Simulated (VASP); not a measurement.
Sb2Te4O:

```
CELL_PARAMETERS angstrom
-3.09533 3.09533 5.75045
3.09533 -3.09533 5.75045
3.09533 3.09533 -5.75045
ATOMIC_POSITIONS crystal
Sb 0.25000 0.75000 0.50000
Sb 0.75000 0.25000 0.50000
Te 0.86823 0.86823 0.50336
Te 0.63512 0.13177 0.00000
Te 0.36488 0.36488 0.49664
Te 0.13177 0.63512 0.00000
O 0.50000 0.50000 0.00000
```

The cell was built by a generator and needn't be a form met in nature.

```yaml
Program: VASP 6.6.1
Task: relaxation of cell and atoms
Functional: PBE
Potentials_or_basis: VASP PAW PBE potentials, release 64 (Sb, Te, O)
Cutoff: 520 eV
k_mesh: 3 × 3 × 3
Occupations: gaussian, width 0.15 eV
Spin: no spin polarisation
```

At the start: pressure 9.9 GPa; volume 31.48 Å³/atom.

Question: How do energy, volume and symmetry change on relaxing?

Answer: Over 16 steps the energy falls by 452.6 meV/atom and the volume is 30.14 Å³/atom (-4.3 %); space group I-42m (No. 121, to 0.05 Å).

The path:
| step | energy change (eV) | largest force (eV/Å) | pressure (GPa) | volume (Å³) |
| --- | --- | --- | --- | --- |
| 1 | 0.0000 | 2.3455 | 9.90 | 220.38 |
| 2 | -1.5244 | 0.8041 | -2.95 | 288.39 |
| 3 | -1.6731 | 1.0285 | -0.99 | 269.47 |
| 4 | -1.9678 | 0.9372 | -1.04 | 265.68 |
| 5 | -2.6518 | 0.2733 | -1.23 | 253.91 |
| 6 | -0.6443 | 4.0862 | 4.68 | 228.90 |
| 7 | -2.7231 | 0.0536 | -1.35 | 251.27 |
| 8 | -2.7454 | 0.2567 | -1.11 | 248.45 |
| 9 | -2.7800 | 0.5427 | 1.15 | 232.05 |
| 10 | -2.7912 | 0.4370 | 0.54 | 237.31 |
| 11 | -2.8685 | 0.4101 | 0.45 | 232.53 |
| 12 | -2.9996 | 0.3645 | 0.70 | 223.58 |
| 13 | -3.1221 | 0.2354 | 1.76 | 205.27 |
| 14 | -3.0948 | 0.1547 | -1.63 | 215.67 |
| 15 | -3.1552 | 0.0757 | 0.22 | 209.57 |
| 16 | -3.1680 | 0.0677 | 0.13 | 211.00 |

Final structure:
```
Sb Te O
1.0
    -2.72925    2.72925    7.08156
     2.72925   -2.72925    7.08156
     2.72925    2.72925   -7.08156
Sb Te O
2 4 1
Direct
  0.25000 0.75000 0.50000
  0.75000 0.25000 0.50000
  0.85522 0.85522 0.52624
  0.67101 0.14478 0.00000
  0.32899 0.32899 0.47376
  0.14478 0.67101 0.00000
  0.50000 0.50000 0.00000
```

Caveat: the k mesh is coarse (spacing up to 0.48 Å⁻¹), so the values aren't converged.

The PBE cell relaxation behind this (7 atoms in its input) took 3.8 min on 2 MPI ranks of Intel Xeon Platinum 8375C (Ice Lake). The command was `mpirun -np 2 vasp_std > vasp.out`. The host was shared, so the time is rough.
